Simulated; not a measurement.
## NaNbS2, single run

Launch command:

```bash
dft run input.yaml --threads 1 --pin off --max-ram 2560MiB --backend cpu --events-out ev --progress --plain --runs-dir out
```

Input:

```yaml
crystal:
  lattice:
    - [1.58037, 2.737276, 0.0]
    - [-1.58037, 2.737276, 0.0]
    - [0.0, 0.0, 15.326514]
  atoms:
    - { symbol: S, position: [0.3333, 0.3334, 0.153] }
    - { symbol: S, position: [0.6666, 0.6667, 0.653] }
    - { symbol: S, position: [0.3333, 0.3334, 0.347] }
    - { symbol: S, position: [0.6667, 0.6667, 0.847] }
    - { symbol: Na, position: [0.0, 0.0, 0.0] }
    - { symbol: Na, position: [0.0, 0.0, 0.5] }
    - { symbol: Nb, position: [0.0, 0.0, 0.25] }
    - { symbol: Nb, position: [0.0, 0.0, 0.75] }
  symmetry: { detect: false }
kpoints:
  mp_grid: { grid: [4, 4, 1], shift: [0, 0, 0] }
magnetization:
  spin_polarized: false
scf:
  occupations: { method: fermi_dirac, width: 0.0485 }
hamiltonian:
  pseudopotentials: { kind: paw }
  xc: pbe
basis:
  ecutwfc: 420
  ecutrho_ratio: 12
output:
  forces: true
  stress: true
  eigenvalues: true
```

Origin of the cell: a known structure type with other elements, at an estimated volume, so it need not be a known compound.

Output (shortened):

```
Pseudopotentials: kind: paw
Pseudopotential: S, paw, valence charge 6, recommended cutoff 420 eV (normal), S.paw
Pseudopotential: Na, paw, valence charge 9, recommended cutoff 420 eV (normal), Na.paw
Pseudopotential: Nb, paw, valence charge 13, recommended cutoff 420 eV (normal), Nb.paw
Functional definition: PBE
  exchange = pbe_x(kappa = kappa, mu = beta*pi^2/3)
  correlation = pbe_c(beta = beta)
Crystal: 8 atoms, lattice volume = 132.602 Å³
Basis set: ecut = 420 eV, 2535 PW (Γ), exchange–correlation on 80×80×360 points (8 copies of the dense FFT grid, shifted against one another)
Bands: 42, of which v1, the nominal top of the filled ones, is band 34 counted from 1 (33 counted from 0)
Symmetry: 1 space group operations
k-points: 10 of 16 (time reversal used)
[… 6 lines left out …]
Initial density: superposition of atomic densities (neutral atoms: chi_scale 0, normalization atom), corrected by the library's trained network
Functional: x = pbe(κ = 0.804, μ = 0.219515), c = pbe(β = 0.066725)
SCF iter   1: F=—  HF=-15693.421533 eV  Δρ=6.77e-3  dr2=1.99e-1
SCF iter   2: F=—  HF=-15693.395929 eV  Δρ=3.17e-3  dr2=3.37e-2  defer=20
SCF iter   3: F=—  HF=-15693.393733 eV  Δρ=6.41e-4  dr2=4.56e-4
SCF iter   4: F=—  HF=-15693.393813 eV  Δρ=9.39e-5  dr2=1.78e-5
SCF iter   5: F=—  HF=-15693.393818 eV  Δρ=2.71e-5  dr2=1.35e-6
SCF iter   6: F=-15693.393818 eV  HF=-15693.393818 eV  Δρ=5.38e-6  dr2=5.90e-8
SCF 1 converged in 6 iterations: F = -15693.393818 eV  dr2 = 5.90e-8
SCF converged after 6 iterations
Free energy (F): -15693.393818 eV
Harris-Foulkes:  -15693.393818 eV  (|F-HF|=2.03e-8)
Internal energy: -15693.392955 eV  (E = F + TS)
E sigma→0 (E₀):  -15693.393387 eV
Entropy (-TS):   -0.000864 eV (-0.108 meV/atom)
[… 20 lines left out …]
  atom   4  S      0.000062    -0.002353     3.109095
  atom   5  Na    -0.000051     0.000091     0.000001
  atom   6  Na    -0.000103    -0.000001     0.000002
  atom   7  Nb    -0.004227     0.002414    -0.000090
  atom   8  Nb    -0.002073     0.001222     0.000087
  max |Σ_I F_I| component: 1.97e-6 eV/Å
--- Stress (GPa, compression-positive) ---
       26.157107      -0.001436      -0.003370
       -0.001436      26.155963      -0.005811
       -0.003370      -0.005811      13.089561
  P = ⅓ Tr σ = 21.8009 GPa (218.009 kbar)
```

Caveats: settings drawn outside the advised range, so the result may not be the system's.

It ran for 4.4 s on 1 thread of Intel(R) Xeon(R) Platinum 8488C (Sapphire Rapids), on a shared host, peak memory 0.67 GiB, from the program's own first density.
